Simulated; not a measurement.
input.yaml

```yaml
crystal:
  lattice:
    - [0.0, 2.1802972769, 2.1802972769]
    - [2.1802972769, 0.0, 2.1802972769]
    - [2.1802972769, 2.1802972769, 0.0]
  atoms:
    - { symbol: Hf, position: [0.0, 0.0, 0.0] }
hamiltonian:
  xc: lda
  pseudopotentials:
    kind: paw
    paw:
      Hf: "pseudopotentials/Hf.paw"
basis:
  ecutwfc: 420
  fft_grid_basis: typed
kpoints:
  mp_grid: { grid: [20, 20, 20], shift: [0, 0, 0] }
magnetization:
  spin_polarized: false
scf:
  occupations: { method: fermi_dirac, width: 0.1 }
```

and its output:

```
Warning: the record states the generating functional pbe (its physics header spells it `PBE`), which answers neither for hamiltonian.xc's functional nor for the lda family's — results may be inconsistent (PPs are generated against a specific XC)
Engine: dft, aarch64-unknown-linux-gnu
Pseudopotentials: kind: paw
Pseudopotential: Hf, paw, valence charge 26, recommended cutoff 420 eV (normal) 
Functional definition: SPW92
  exchange = slater_x
  correlation = pw_c
Crystal: 1 atoms, lattice volume = 20.729 Å³
Basis set: ecut = 420 eV, 411 PW (Γ)
Bands: 17, of which v1, the nominal top of the filled ones, is band 13 counted from 1 (12 counted from 0)
Symmetry: 48 space group operations
Space group: Fm-3m (ITA 225), of the structure as read, at distance tolerance 2.7e-5 Å
k-points: 256 of 8000
Non-local potential: Hf, projectors of the file, l = 0: 3, l = 1: 2, l = 2: 2, l = 3: 3
PAW form: soft (Blöchl's): semilocal exchange-correlation on the pseudo side does not see the compensation charge
PAW frozen core: Hf, regenerated for the run's functional, and the local potential with it (the file was generated under x = pbe(κ = 0.804, μ = 0.2195149727645171), c = pbe(β = 0.06672455060314922))
PAW one-centre angular grid: Hf, 590 points (default); XC on 64 Gauss nodes
Initial density: superposition of atomic densities (neutral atoms: chi_scale 0, normalization atom), corrected by the library's trained network
Initial wavefunctions: pseudopotential atomic-orbital guess
Functional: x = slater, c = lda
SCF iter   1: F=—  HF=-15476.816987 eV  |F-HF|=—  |Δ(HF+E_count)|=         —  Δρ=4.42e-3  dr2=1.54e-3  ethr=1.77e-3  ⟨swp⟩=4.8  Hψ=18252  notcnv=0
SCF iter   2: F=—  HF=-15476.816656 eV  |F-HF|=—  |Δ(HF+E_count)|=   3.31e-4  Δρ=2.69e-3  dr2=6.22e-4  ethr=5.91e-6  ⟨swp⟩=2.0  Hψ=8503  notcnv=0
SCF iter   3: F=—  HF=-15476.816681 eV  |F-HF|=—  |Δ(HF+E_count)|=   2.50e-5  Δρ=8.62e-4  dr2=6.44e-5  ethr=2.39e-6  ⟨swp⟩=2.0  Hψ=6081  notcnv=0
SCF iter   4: F=—  HF=-15476.816669 eV  |F-HF|=—  |Δ(HF+E_count)|=   1.18e-5  Δρ=6.01e-5  dr2=2.02e-7  ethr=2.48e-7  ⟨swp⟩=2.1  Hψ=7051  notcnv=0
SCF iter   5: F=—  HF=-15476.816669 eV  |F-HF|=—  |Δ(HF+E_count)|=   2.65e-8  Δρ=1.25e-5  dr2=2.81e-8  ethr=7.77e-10  ⟨swp⟩=2.0  Hψ=7479  notcnv=0
SCF iter   6: F=-15476.816669 eV  HF=-15476.816669 eV  |F-HF|=8.53e-10  |Δ(HF+E_count)|=   7.24e-8  Δρ=1.93e-6  dr2=6.44e-10  ethr=1.08e-10  ⟨swp⟩=3.3  Hψ=11899  notcnv=0
SCF 1 converged in 6 iterations: F = -15476.816669 eV  dr2 = 6.44e-10
SCF converged after 6 iterations
Free energy (F): -15476.816669 eV
Harris-Foulkes:  -15476.816669 eV  (|F-HF|=8.53e-10)
Internal energy: -15476.772013 eV  (E = F + TS)
E sigma→0 (E₀):  -15476.794341 eV
Entropy (-TS):   -0.044656 eV (-44.656 meV/atom)
Fermi energy:    21.115627 eV
--- Per-component energies (eV) ---
  E_band       = 75.581536
  E_kinetic    = 427.919340
  E_local      = -4879.881923  (includes V_loc(G=0)·N_el)
  E_nonlocal   = -1232.552133
  E_hartree    = 2307.816023
  E_xc         = -298.602986
  E_vxc        = -267.884599  (∫ρ·V_xc dr)
  E_paw        = -6686.531080  (= ΣΔE_a)
  E_vpaw       = 1412.346702  (= ΣTr[D̂ρ^β])
  E_aug_tail   = -0.000001  (compensation charges beyond the density's cutoff)
  E_ewald      = -5117.396496
  E_core_change = 2.457243  (= ΣΔE_core)
  E_smearing   = -0.044656  (= −TS)
  E_closure    = -0.000000  (closes the sum)
  Σ components = -15476.816669   (vs F -15476.816669, Δ=0.00e0)
```

Time and hardware: the run behind this took 1.7 s on 2 threads (processor not recorded). The program was a development build.
